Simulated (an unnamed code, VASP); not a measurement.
**BaZrS3 in VASP and in the unnamed code**

File INCAR:

```
SYSTEM = BaZrS3
  ALGO = Normal
  EDIFF = 1E-7
  ENCUT = 520
  GGA = PE
  ISIF = 2
  ISMEAR = 0
  LASPH = .TRUE.
  LCHARG = .TRUE.
  LELF = .TRUE.
  LREAL = .FALSE.
  LVHAR = .TRUE.
  LWAVE = .FALSE.
  NBANDS = 28
  NELM = 100
  PREC = Accurate
  SIGMA = 0.05
```

Contents of KPOINTS:

```
k-points
0
G
  4 4 4
  0 0 0
```

The input POSCAR:

```
BaZrS3
1.0
    5.0768618139      0.0000000000      0.0000000000
    0.0000000000      5.0768618139      0.0000000000
    0.0000000000      0.0000000000      5.0768618139
Ba Zr S
1 1 3
Direct
    0.0000000000      0.0000000000      0.0000000000
    0.5000000000      0.5000000000      0.5000000000
    0.5000000000      0.5000000000      0.0000000000
    0.5000000000      0.0000000000      0.5000000000
    0.0000000000      0.5000000000      0.5000000000
```

Input for the unnamed code:

```yaml
crystal:
  lattice:
    - [5.0768618139, 0.0, 0.0]
    - [0.0, 5.0768618139, 0.0]
    - [0.0, 0.0, 5.0768618139]
  atoms:
    - { symbol: Ba, position: [0.0, 0.0, 0.0] }
    - { symbol: Zr, position: [0.5, 0.5, 0.5] }
    - { symbol: S, position: [0.5, 0.5, 0.0] }
    - { symbol: S, position: [0.5, 0.0, 0.5] }
    - { symbol: S, position: [0.0, 0.5, 0.5] }
basis:
  ecutwfc: 420
kpoints:
  mp_grid: { grid: [4, 4, 4] }
hamiltonian:
  xc: pbe
scf:
  occupations: { method: gaussian, width: 0.05 }
output:
  forces: true
  stress: true
  eigenvalues: true
```

Measurements of this composition are mostly on another form, of space group No. 62.

Alike in both runs: task single point; functional PBE; k mesh 4 × 4 × 4; occupations gaussian, width 0.05 eV; no spin polarisation.

```csv
,VASP,unnamed code
version,VASP 6.6.1,unnamed code
potentials or method,"VASP PAW PBE potentials, release 64 (Ba_sv, Zr_sv, S)","scalar-relativistic, plane waves, PAW"
plane-wave cutoff (eV),520,420
valence electrons in the cell,40,40
```

The unnamed code gave:

```
gap on the k mesh at the Fermi level (eV) : 0.52
least direct gap on the mesh (eV)         : 0.92
pressure (GPa)                            : -1.4
```

Q: Estimate VASP's values.

A: gap on the k mesh at the Fermi level (eV): 0.51; least direct gap on the mesh (eV): 0.92; pressure (GPa): -1.2.

With one functional, cell and mesh, what is left measures potentials, basis and numerics.

Caveats: spin-orbit coupling is left out, which moves the levels of the heavy elements. As with any semilocal functional, this PBE gap is likely too small. A k mesh can miss the band edges.

Time and hardware:

|  | VASP | unnamed code |
| --- | --- | --- |
| wall time | not given | 5.3 s |
| run on | 1 core | 1 thread |
| processor | AMD EPYC 9R45 (Zen 5) | Arm Neoverse N1 |
| launch command | `mpirun -np 1 vasp_std > vasp.out` | `dft run input.yaml --threads 1 --pin off --max-ram 1228MiB --backend cpu --events-out ev --progress --plain --runs-dir out` |

Each time is that of a single run on a host shared with other jobs, which can slow it. A time includes anything else that the run computed. The unnamed code was a development build.
